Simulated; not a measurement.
This run works on a generated trial structure, not on a known crystal.

Input and command of a plane-wave DFT calculation:

```yaml
crystal:
  lattice:
    - [-2.55404059, 2.55404059, 5.10808119]
    - [2.55404059, -2.55404059, 5.10808119]
    - [2.55404059, 2.55404059, -5.10808119]
  atoms:
    - { symbol: Al, position: [0.5, 0.5, 0.0] }
    - { symbol: In, position: [0.75, 0.25, 0.5] }
    - { symbol: In, position: [0.25, 0.75, 0.5] }
    - { symbol: In, position: [0.0, 0.0, 0.0] }
    - { symbol: "N", position: [0.5, 0.0, 0.5] }
    - { symbol: "N", position: [0.0, 0.5, 0.5] }
    - { symbol: "N", position: [0.25, 0.25, 0.0] }
    - { symbol: "N", position: [0.75, 0.75, 0.0] }
basis:
  ecutwfc: 420
kpoints:
  mp_grid: { grid: [6, 6, 6] }
hamiltonian:
  xc: pbe
scf:
  occupations: { method: gaussian, width: 0.1 }
  lower_state_search: "off"
output:
  forces: true
  stress: true
  eigenvalues: true
relax:
  adjacent_minimum: "off"
  f_tol: 0.04
  max_steps: 70
  cell: { stress_tol: 0.4 }
```

```bash
dft run input.yaml --threads 1 --pin off --max-ram 2560MiB --backend cpu --events-out ev --progress --plain --runs-dir out
```

Processor: Arm Neoverse V2, 1 thread, on a host shared with other jobs.

Q: How long does it run, and how much memory does it take?

A: About 63 s, peak memory 0.47 GiB. It solves 39 bands at 30 k points (after reduction by symmetry) with about 1855 plane waves (on the last cell), in 55 SCF iterations over 9 ionic steps.
